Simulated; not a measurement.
All numbers below come from DFT PBE, scalar-relativistic, plane waves, PAW. Settings: cutoff 420 eV, Γ-centred meshes spaced at most about 0.3 Å⁻¹, and about 0.25 Å⁻¹ or finer for metals (2π included), Gaussian smearing. Cells run with spin keep no moment; the others have no spin polarisation.

These are static total energies at zero pressure.

Two relaxed structures of Li4SiN:

A.

```
CELL_PARAMETERS angstrom
4.10513 -4.20004 0.00000
4.10513 4.20004 0.00000
0.00000 0.00000 2.64716
ATOMIC_POSITIONS crystal
Li 0.17596 0.17596 0.50000
Li 0.82404 0.82404 0.50000
Li 0.77135 0.22865 0.00000
Li 0.22865 0.77135 0.00000
Si 0.50000 0.50000 0.50000
N 0.00000 0.00000 0.00000
```

B.

```
CELL_PARAMETERS angstrom
5.70555 0.00000 0.00000
0.00000 5.70555 0.00000
0.00000 0.00000 2.51977
ATOMIC_POSITIONS crystal
Li 0.70190 0.70190 0.50000
Li 0.29810 0.29810 0.50000
Li 0.29810 0.70190 0.50000
Li 0.70190 0.29810 0.50000
Si 0.00000 0.00000 0.00000
N 0.50000 0.50000 0.00000
```

Task: Which is lower in energy, and by how much?

Result: B is lower, by 64 meV/atom. A has space group Cmmm (No. 65), 15.2 Å³/atom and no gap on its mesh; B has space group P4/mmm (No. 123), 13.7 Å³/atom and no gap. Counting Li or Si atoms around N (for each partner element, those within 1.25 times its shortest distance or 1.15 times the sum of covalent radii, where it is the nearest in units of that sum or under 1.3), A has N 6 and B has N 8. B holds Si–Si chains (shortest 2.52 Å); in A the shortest Si–Si distance is 2.65 Å, near bonding range too. The denser one is the lower, and pressure would at first widen the difference. In A, around Li on a site of symmetry 2mm lie 2 N at 1.96 Å, 7 Li at 2.65–2.89 Å and 1 Si at 2.66 Å; Si has 6 Li at 2.64–2.66 Å and 2 Si at 2.65 Å; N has 6 Li at 1.92–1.96 Å; 1 more site not described. In B, Li has 2 N at 2.06 Å, 2 Li at 2.30 Å, 2 Li at 2.52 Å and 2 Si at 2.72 Å; Si has 2 Si at 2.52 Å and 8 Li at 2.72 Å; N is surrounded by 8 Li at 2.06 Å and 2 N at 2.52 Å. Both come from invented guesses.

Cells relaxed within their symmetry can be saddle points.
